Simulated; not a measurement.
All numbers below come from an electronic-structure code, DFT PBE, scalar-relativistic, plane waves, PAW. Settings: cutoff 420 eV, Γ-centred meshes spaced at most about 0.3 Å⁻¹, and about 0.25 Å⁻¹ or finer for metals (2π included), Gaussian smearing. No spin polarisation.

Temperature and zero-point effects are left out.

Task: Order these relaxed structures of Be₂Se₃ by energy, lowest first, with the energy over the lowest of them.
A.

```
CELL_PARAMETERS angstrom
3.70906 0.00000 0.00000
1.85422 3.28565 0.00000
0.07486 0.81340 17.14355
ATOMIC_POSITIONS crystal
Be 0.68851 0.92034 0.64558
Be 0.39530 0.91799 0.14549
Be 0.26210 0.28544 0.85532
Be 0.45159 0.28143 0.35526
Se 0.00213 0.27723 0.60618
Se 0.72636 0.27491 0.10613
Se 0.60709 0.59903 0.89377
Se 0.79152 0.59503 0.39377
Se 0.31719 0.94683 0.74933
Se 0.73757 0.94308 0.24918
```

B.

```
CELL_PARAMETERS angstrom
6.47009 0.00000 0.00000
-3.23504 5.60326 0.00000
0.00000 0.00000 2.93653
ATOMIC_POSITIONS crystal
Be 0.33333 0.66667 0.00000
Be 0.66667 0.33333 0.00000
Se 0.32977 0.32977 0.00000
Se 0.67023 0.00000 0.00000
Se 0.00000 0.67023 0.00000
```

Result: A (0 meV/atom), B (152 meV/atom). Forms: A P1; B P-62m. Counting Se atoms around Be (those within 1.25 times the shortest such distance or 1.15 times the sum of covalent radii, 1.27 where that leaves under three): A has Be 4; B has Be 3. Origin: A, invented, then shaken at random and relaxed again; B, invented.

No dispersion correction is applied, so the spacing and binding between layers, chains or molecules are poorly described (P1), and this can change margins and order among such cells. Cells relaxed within their symmetry can be saddle points. Some types were kept out of the candidates beforehand, so the set may lack a known form.
